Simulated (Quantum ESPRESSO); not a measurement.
**MnO2: cost and accuracy of the plane-wave cutoff**

Two starts of MnO2 are run at each rung of the plane-wave cutoff.

Calculated with Quantum ESPRESSO 7.5; PBE with U = 3.2 eV on Mn d (ortho-atomic projectors); plane waves with GBRV 1.5 PBE potentials, no spin-orbit coupling (settings of the first rung).

**1. The starting structure**

The structure is trigonal, space group P-3m1 (No. 164). Conventional cell: a = 2.857 Å, b = 2.857 Å, c = 4.601 Å, α = 90.00°, β = 90.00°, γ = 120.00°. Nearest to Mn lie 6 O at 1.90 Å. Nearest to O lie 3 Mn at 1.90 Å. Farther neighbours and most contacts between anions are not listed.

The cell comes from Materials Project 2023-11-01, a database of computed structures, and need not be the stable phase.

**2. Rung 1, start ferro +**

File pw.in:

```
&CONTROL
  calculation = 'scf'
  prefix = 'pwscf'
  outdir = './tmp'
  pseudo_dir = './pseudo'
  disk_io = 'nowf'
/
&SYSTEM
  ibrav = 0
  celldm(1) = 8
  nat = 3
  ntyp = 2
  ecutwfc = 18
  ecutrho = 126
  nbnd = 23
  occupations = 'smearing'
  smearing = 'fd'
  degauss = 0.00999582
  nspin = 2
  starting_magnetization(1) = 0.3
  starting_magnetization(2) = 0
/
&ELECTRONS
  conv_thr = 6d-09
  electron_maxstep = 150
  mixing_beta = 0.3
/
ATOMIC_SPECIES
Mn     54.9380 mn_pbe_v1.5.uspp.F.UPF
O      15.9990 o_pbe_v1.2.uspp.F.UPF
CELL_PARAMETERS alat
   0.6747688018172    0.0000000000000    0.0000000000000
  -0.3373844009086    0.5843669240732    0.0000000000000
   0.0000000000000    0.0000000000000    1.0869170960348
ATOMIC_POSITIONS crystal
Mn      0.0000000000    0.0000000000    0.5000000000
O       0.6666666700    0.3333333300    0.2937074300
O       0.3333333300    0.6666666700    0.7062925700
K_POINTS automatic
8 8 8 0 0 0
HUBBARD {ortho-atomic}
U Mn-3d 3.2000
```

The run is started by

```
$ OMP_NUM_THREADS=1 mpirun -n 2 pw.x -nk 2 -in pw.in > pw.out
```

Output:

```text
Program PWSCF v.7.5 starts

     Message from routine setup:
     using ibrav=0 with symmetry is DISCOURAGED, use correct ibrav instead

     K-points division:     npool     =       2
     Subspace diagonalization in iterative solution of the eigenvalue problem:

     bravais-lattice index     =            0
     lattice parameter (alat)  =       8.0000  a.u.
     unit-cell volume          =     219.4356 (a.u.)^3
     number of atoms/cell      =            3
     number of atomic types    =            2
     number of electrons       =        27.00
     number of Kohn-Sham states=           23
     kinetic-energy cutoff     =      18.0000  Ry
     charge density cutoff     =     126.0000  Ry
     scf convergence threshold =      6.0E-09
     mixing beta               =       0.3000
     number of iterations used =            8  plain     mixing
     Exchange-correlation= SLA  PW   PBE  PBE
                           (   1   4   3   4   0   0   0)
     Hubbard projectors: ortho-atomic
     Hubbard parameters of DFT+U (Dudarev formulation) in eV:
     U(Mn-3d) =  3.2000

     Internal variables: lda_plus_u =T, lda_plus_u_kind = 0

     Internal variables: orbital_resolved =F, hub_pot_fix =F, apply_U = F

     celldm(1)=   8.000000  celldm(2)=   0.000000  celldm(3)=   0.000000
     celldm(4)=   0.000000  celldm(5)=   0.000000  celldm(6)=   0.000000

     crystal axes: (cart. coord. in units of alat)
               a(1) = (   0.674769   0.000000   0.000000 )
               a(2) = (  -0.337384   0.584367   0.000000 )
               a(3) = (   0.000000   0.000000   1.086917 )

     reciprocal axes: (cart. coord. in units 2 pi/alat)
               b(1) = (  1.481989  0.855627 -0.000000 )
               b(2) = (  0.000000  1.711254  0.000000 )
               b(3) = (  0.000000 -0.000000  0.920033 )

     PseudoPot. # 1 for Mn read from file:
     mn_pbe_v1.5.uspp.F.UPF
     Pseudo is Ultrasoft + core correction, Zval = 15.0

     PseudoPot. # 2 for O  read from file:
     o_pbe_v1.2.uspp.F.UPF
     Pseudo is Ultrasoft + core correction, Zval =  6.0

     atomic species   valence    mass     pseudopotential
     Mn               15.00    54.93800     Mn( 1.00)
     O                 6.00    15.99900     O ( 1.00)

     Starting magnetic structure
     atomic species   magnetization
     Mn              0.300
     O               0.000

     12 Sym. Ops., with inversion, found

   Cartesian axes

     site n.     atom                  positions (alat units)
         1        Mn     tau(   1) = (   0.0000000   0.0000000   0.5434585  )
         2        O      tau(   2) = (   0.3373844   0.1947890   0.3192356  )
         3        O      tau(   3) = (  -0.0000000   0.3895780   0.7676815  )

     number of k points=    65  Fermi-Dirac smearing, width (Ry)=  0.0100
                       cart. coord. in units 2pi/alat
        k(    1) = (   0.0000000   0.0000000   0.0000000), wk =   0.0019531
        k(    2) = (   0.0000000   0.0000000   0.1150042), wk =   0.0039062
        k(    3) = (   0.0000000   0.0000000   0.2300083), wk =   0.0039062
        k(    4) = (   0.0000000   0.0000000   0.3450125), wk =   0.0039062
        k(    5) = (   0.0000000   0.0000000  -0.4600167), wk =   0.0019531
        [... 60 further k-points ...]

     Dense  grid:     5275 G-vectors     FFT dimensions: (  20,  20,  32)

     Smooth grid:     2297 G-vectors     FFT dimensions: (  15,  15,  24)

     Check: negative core charge=   -0.000364
     Generating pointlists ...
     new r_m :   0.1854 (alat units)  1.4833 (a.u.) for type    1
     new r_m :   0.1854 (alat units)  1.4833 (a.u.) for type    2

     Initial potential from superposition of free atoms

     starting charge      26.4999, renormalised to      27.0000

     STARTING HUBBARD OCCUPATIONS:

     =================== HUBBARD OCCUPATIONS ===================
     ------------------------ ATOM    1 ------------------------
     Tr[ns(  1)] (up, down, total) =   5.00000  0.00000  5.00000
     Atomic magnetic moment for atom   1 =   5.00000
     [... lines left out ...]
     Number of occupied Hubbard levels =    5.0000

     Atomic wfc used for Hubbard projectors are orthogonalized

     Starting wfcs are   21 randomized atomic wfcs +    2 random wfcs

     Self-consistent Calculation

     iteration #  1     ecut=    18.00 Ry     beta= 0.30
     Davidson diagonalization with overlap
     ethr =  1.00E-02,  avg # of iterations =  5.0

     =================== HUBBARD OCCUPATIONS ===================
     ------------------------ ATOM    1 ------------------------
     Tr[ns(  1)] (up, down, total) =   3.54518  0.41188  3.95706
     Atomic magnetic moment for atom   1 =   3.13331
     [... lines left out ...]
     Number of occupied Hubbard levels =    3.9571

     total energy              =    -272.23929286 Ry
     estimated scf accuracy    <       3.46401553 Ry

     total magnetization       =     3.00 Bohr mag/cell
     absolute magnetization    =     3.29 Bohr mag/cell

     iteration #  2     ecut=    18.00 Ry     beta= 0.30
     Davidson diagonalization with overlap
     ethr =  1.00E-02,  avg # of iterations =  1.8

     total energy              =    -272.74441433 Ry
     estimated scf accuracy    <       0.49622347 Ry

     total magnetization       =     3.00 Bohr mag/cell
     absolute magnetization    =     3.34 Bohr mag/cell

     [... further iterations left out ...]

     iteration # 13     ecut=    18.00 Ry     beta= 0.30
     Davidson diagonalization with overlap
     ethr =  2.04E-09,  avg # of iterations =  1.5

     negative rho (up, down):  1.304E-06 1.248E-03

     total energy              =    -272.80576726 Ry
     estimated scf accuracy    <       0.00000002 Ry

     total magnetization       =     3.00 Bohr mag/cell
     absolute magnetization    =     3.27 Bohr mag/cell

     iteration # 14     ecut=    18.00 Ry     beta= 0.30
     Davidson diagonalization with overlap
     ethr =  7.92E-11,  avg # of iterations =  2.0

     negative rho (up, down):  2.416E-07 1.255E-03

     Magnetic moment per site  (integrated on atomic sphere of radius R)
     atom   1 (R=0.185)  charge= 11.9316  magn=  2.6868
     atom   2 (R=0.185)  charge=  5.2747  magn= -0.0483
     atom   3 (R=0.185)  charge=  5.2747  magn= -0.0483

     End of self-consistent calculation

     =================== HUBBARD OCCUPATIONS ===================
     ------------------------ ATOM    1 ------------------------
     Tr[ns(  1)] (up, down, total) =   4.08502  1.07644  5.16146
     Atomic magnetic moment for atom   1 =   3.00857
     [... lines left out ...]
     Number of occupied Hubbard levels =    5.1615

     Number of k-points >= 100: set verbosity='high' to print the bands.

     the Fermi energy is     8.2985 ev

!    total energy              =    -272.80578027 Ry
     estimated scf accuracy    <          1.8E-09 Ry
     smearing contrib. (-TS)   =      -0.00005916 Ry
     internal energy E=F+TS    =    -272.80572111 Ry

     The total energy is F=E-TS. E is the sum of the following terms:
     one-electron contribution =    -185.83195820 Ry
     hartree contribution      =     103.03711005 Ry
     xc contribution           =     -40.26352208 Ry
     ewald contribution        =    -149.89975398 Ry
     Hubbard energy            =       0.15240310 Ry

     total magnetization       =     3.00 Bohr mag/cell
     absolute magnetization    =     3.27 Bohr mag/cell

     convergence has been achieved in  14 iterations

=------------------------------------------------------------------------------=
   JOB DONE.
=------------------------------------------------------------------------------=
```

The job ended after 8.8 s (2 MPI ranks of Intel Xeon Platinum 8259CL at 2.50GHz (Skylake/Cascade Lake), shared host; peak memory 0.15 GiB).

Spin moment in the atom's sphere by atom:

```csv
atom,spin moment in the atom's sphere (μB)
Mn1,2.69
O2,-0.05
O3,-0.05
```

Read from the output:

```yaml
magnetization: 3 μB
final_state: ferromagnetic
```

**3. Rung 1, start antiferro q=(0,0,1/2) +-**

The wavevector q is in fractions of the reciprocal vectors of the crystal's primitive cell, as the cells of these inputs are built from it; moments change sign between cells as cos(2π q·R).

File pw.in:

```
&CONTROL
  calculation = 'scf'
  prefix = 'pwscf'
  outdir = './tmp'
  pseudo_dir = './pseudo'
  disk_io = 'nowf'
/
&SYSTEM
  ibrav = 0
  celldm(1) = 8
  nat = 6
  ntyp = 3
  ecutwfc = 18
  ecutrho = 126
  nbnd = 37
  occupations = 'smearing'
  smearing = 'fd'
  degauss = 0.00999582
  nspin = 2
  starting_magnetization(1) = 0.3
  starting_magnetization(2) = -0.3
  starting_magnetization(3) = 0
/
&ELECTRONS
  conv_thr = 1.2d-08
  electron_maxstep = 150
  mixing_beta = 0.3
/
ATOMIC_SPECIES
Mn1    54.9380 mn_pbe_v1.5.uspp.F.UPF
Mn2    54.9380 mn_pbe_v1.5.uspp.F.UPF
O      15.9990 o_pbe_v1.2.uspp.F.UPF
CELL_PARAMETERS alat
   0.6747688018172    0.0000000000000    0.0000000000000
  -0.3373844009086    0.5843669240732    0.0000000000000
   0.0000000000000    0.0000000000000    2.1738341920697
ATOMIC_POSITIONS crystal
Mn1     0.0000000000    0.0000000000    0.2500000000
Mn2     0.0000000000    0.0000000000    0.7500000000
O       0.6666666700    0.3333333300    0.1468537150
O       0.6666666700    0.3333333300    0.6468537150
O       0.3333333300    0.6666666700    0.3531462850
O       0.3333333300    0.6666666700    0.8531462850
K_POINTS automatic
8 8 4 0 0 0
HUBBARD {ortho-atomic}
U Mn1-3d 3.2000
U Mn2-3d 3.2000
```

Output:

```text
     [... lines left out ...]
Program PWSCF v.7.5 starts
     [... lines left out ...]
     number of atoms/cell      =            6
     [... lines left out ...]
     number of electrons       =        54.00
     number of Kohn-Sham states=           37
     kinetic-energy cutoff     =      18.0000  Ry
     charge density cutoff     =     126.0000  Ry
     scf convergence threshold =      1.2E-08
     [... lines left out ...]
     12 Sym. Ops., with inversion, found ( 6 have fractional translation)
     [... lines left out ...]
     number of k points=    35  Fermi-Dirac smearing, width (Ry)=  0.0100
     [... lines left out ...]
     iteration # 14     ecut=    18.00 Ry     beta= 0.30
     [... lines left out ...]
     Magnetic moment per site  (integrated on atomic sphere of radius R)
     atom   1 (R=0.185)  charge= 11.9311  magn=  2.6766
     atom   2 (R=0.185)  charge= 11.9311  magn= -2.6766
     atom   3 (R=0.185)  charge=  5.2750  magn= -0.0453
     atom   4 (R=0.185)  charge=  5.2750  magn=  0.0453
     atom   5 (R=0.185)  charge=  5.2750  magn= -0.0453
     atom   6 (R=0.185)  charge=  5.2750  magn=  0.0453
     [... lines left out ...]
     Tr[ns(  1)] (up, down, total) =   4.07931  1.08128  5.16059
     [... lines left out ...]
     Tr[ns(  2)] (up, down, total) =   1.08128  4.07931  5.16059
     [... lines left out ...]
     the Fermi energy is     8.4211 ev
!    total energy              =    -545.61502277 Ry
     estimated scf accuracy    <          8.5E-09 Ry
     smearing contrib. (-TS)   =      -0.00005709 Ry
     [... lines left out ...]
     total magnetization       =     0.00 Bohr mag/cell
     absolute magnetization    =     6.50 Bohr mag/cell
     convergence has been achieved in  14 iterations
```

Elapsed: 16 s, on 2 MPI ranks; peak memory 0.19 GiB; 32 s of CPU time.

Spin moment in the atom's sphere by atom:

```csv
atom,spin moment in the atom's sphere (μB)
Mn1,2.68
Mn2,-2.68
O3,-0.05
O4,0.05
O5,-0.05
O6,0.05
```

This step gave:

```yaml
magnetization: 0 μB
final_state: antiferromagnetic
```

**4. Rung 2, start ferro +**

File pw.in:

```
&CONTROL
  calculation = 'scf'
  prefix = 'pwscf'
  outdir = './tmp'
  pseudo_dir = './pseudo'
  disk_io = 'nowf'
/
&SYSTEM
  ibrav = 0
  celldm(1) = 8
  nat = 3
  ntyp = 2
  ecutwfc = 24
  ecutrho = 168
  nbnd = 23
  occupations = 'smearing'
  smearing = 'fd'
  degauss = 0.00999582
  nspin = 2
  starting_magnetization(1) = 0.3
  starting_magnetization(2) = 0
/
&ELECTRONS
  conv_thr = 6d-09
  electron_maxstep = 150
  mixing_beta = 0.3
/
ATOMIC_SPECIES
Mn     54.9380 mn_pbe_v1.5.uspp.F.UPF
O      15.9990 o_pbe_v1.2.uspp.F.UPF
CELL_PARAMETERS alat
   0.6747688018172    0.0000000000000    0.0000000000000
  -0.3373844009086    0.5843669240732    0.0000000000000
   0.0000000000000    0.0000000000000    1.0869170960348
ATOMIC_POSITIONS crystal
Mn      0.0000000000    0.0000000000    0.5000000000
O       0.6666666700    0.3333333300    0.2937074300
O       0.3333333300    0.6666666700    0.7062925700
K_POINTS automatic
8 8 8 0 0 0
HUBBARD {ortho-atomic}
U Mn-3d 3.2000
```

Output:

```text
     [... lines left out ...]
Program PWSCF v.7.5 starts
     [... lines left out ...]
     number of atoms/cell      =            3
     [... lines left out ...]
     number of electrons       =        27.00
     number of Kohn-Sham states=           23
     kinetic-energy cutoff     =      24.0000  Ry
     charge density cutoff     =     168.0000  Ry
     scf convergence threshold =      6.0E-09
     [... lines left out ...]
     12 Sym. Ops., with inversion, found
     [... lines left out ...]
     number of k points=    65  Fermi-Dirac smearing, width (Ry)=  0.0100
     [... lines left out ...]
     iteration # 14     ecut=    24.00 Ry     beta= 0.30
     [... lines left out ...]
     Magnetic moment per site  (integrated on atomic sphere of radius R)
     atom   1 (R=0.185)  charge= 11.8029  magn=  2.8061
     atom   2 (R=0.185)  charge=  5.2700  magn= -0.1021
     atom   3 (R=0.185)  charge=  5.2700  magn= -0.1021
     [... lines left out ...]
     Tr[ns(  1)] (up, down, total) =   4.13386  0.96016  5.09402
     [... lines left out ...]
     the Fermi energy is     8.1688 ev
!    total energy              =    -275.28181517 Ry
     estimated scf accuracy    <          4.3E-10 Ry
     smearing contrib. (-TS)   =      -0.00004336 Ry
     [... lines left out ...]
     total magnetization       =     3.00 Bohr mag/cell
     absolute magnetization    =     3.47 Bohr mag/cell
     convergence has been achieved in  14 iterations
```

It took 16 s on 2 MPI ranks; peak memory 0.17 GiB; 32 s of CPU time.

Numbers from this step:

```
magnetization  : 3 μB
final state    : ferromagnetic
largest moment : 2.806 μB
```

**5. Rung 2, start antiferro q=(0,0,1/2) +-**

File pw.in:

```
&CONTROL
  calculation = 'scf'
  prefix = 'pwscf'
  outdir = './tmp'
  pseudo_dir = './pseudo'
  disk_io = 'nowf'
/
&SYSTEM
  ibrav = 0
  celldm(1) = 8
  nat = 6
  ntyp = 3
  ecutwfc = 24
  ecutrho = 168
  nbnd = 37
  occupations = 'smearing'
  smearing = 'fd'
  degauss = 0.00999582
  nspin = 2
  starting_magnetization(1) = 0.3
  starting_magnetization(2) = -0.3
  starting_magnetization(3) = 0
/
&ELECTRONS
  conv_thr = 1.2d-08
  electron_maxstep = 150
  mixing_beta = 0.3
/
ATOMIC_SPECIES
Mn1    54.9380 mn_pbe_v1.5.uspp.F.UPF
Mn2    54.9380 mn_pbe_v1.5.uspp.F.UPF
O      15.9990 o_pbe_v1.2.uspp.F.UPF
CELL_PARAMETERS alat
   0.6747688018172    0.0000000000000    0.0000000000000
  -0.3373844009086    0.5843669240732    0.0000000000000
   0.0000000000000    0.0000000000000    2.1738341920697
ATOMIC_POSITIONS crystal
Mn1     0.0000000000    0.0000000000    0.2500000000
Mn2     0.0000000000    0.0000000000    0.7500000000
O       0.6666666700    0.3333333300    0.1468537150
O       0.6666666700    0.3333333300    0.6468537150
O       0.3333333300    0.6666666700    0.3531462850
O       0.3333333300    0.6666666700    0.8531462850
K_POINTS automatic
8 8 4 0 0 0
HUBBARD {ortho-atomic}
U Mn1-3d 3.2000
U Mn2-3d 3.2000
```

Output:

```text
     [... lines left out ...]
Program PWSCF v.7.5 starts
     [... lines left out ...]
     number of atoms/cell      =            6
     [... lines left out ...]
     number of electrons       =        54.00
     number of Kohn-Sham states=           37
     kinetic-energy cutoff     =      24.0000  Ry
     charge density cutoff     =     168.0000  Ry
     scf convergence threshold =      1.2E-08
     [... lines left out ...]
     12 Sym. Ops., with inversion, found ( 6 have fractional translation)
     [... lines left out ...]
     number of k points=    35  Fermi-Dirac smearing, width (Ry)=  0.0100
     [... lines left out ...]
     iteration # 15     ecut=    24.00 Ry     beta= 0.30
     [... lines left out ...]
     Magnetic moment per site  (integrated on atomic sphere of radius R)
     atom   1 (R=0.185)  charge= 11.8028  magn=  2.8040
     atom   2 (R=0.185)  charge= 11.8028  magn= -2.8040
     atom   3 (R=0.185)  charge=  5.2701  magn= -0.0995
     atom   4 (R=0.185)  charge=  5.2701  magn=  0.0995
     atom   5 (R=0.185)  charge=  5.2701  magn= -0.0995
     atom   6 (R=0.185)  charge=  5.2701  magn=  0.0995
     [... lines left out ...]
     Tr[ns(  1)] (up, down, total) =   4.13264  0.96128  5.09393
     [... lines left out ...]
     Tr[ns(  2)] (up, down, total) =   0.96128  4.13264  5.09392
     [... lines left out ...]
     the Fermi energy is     8.1667 ev
!    total energy              =    -550.56334772 Ry
     estimated scf accuracy    <          1.9E-09 Ry
     smearing contrib. (-TS)   =      -0.00006479 Ry
     [... lines left out ...]
     total magnetization       =     0.00 Bohr mag/cell
     absolute magnetization    =     6.93 Bohr mag/cell
     convergence has been achieved in  15 iterations
```

Run time: 34 s. Hardware: 2 MPI ranks; peak memory 0.23 GiB; 67 s of CPU time.

Read from the output:

| Quantity | Value |
| --- | --- |
| magnetization | 0 μB |
| final state | antiferromagnetic |
| largest moment | 2.804 μB |

(Continued in part 2 of 2.)

[Logs and program files are shortened in this print: banners, set-up blocks, solver, clock and traceback lines can be left out without a mark of their own.]

[Logs are printed without paths, hosts, clocks, repeated set-up lines and the standing remarks that a program may print on its own settings, such as how far it seeks lower states.]

[Hosts, paths, dates, database ids (printed as entryN), source tags and the programs' standing remarks are cut or masked in the printed files.]

[Where a cell is said to come from a database of computed structures, the database is the Materials Project.]
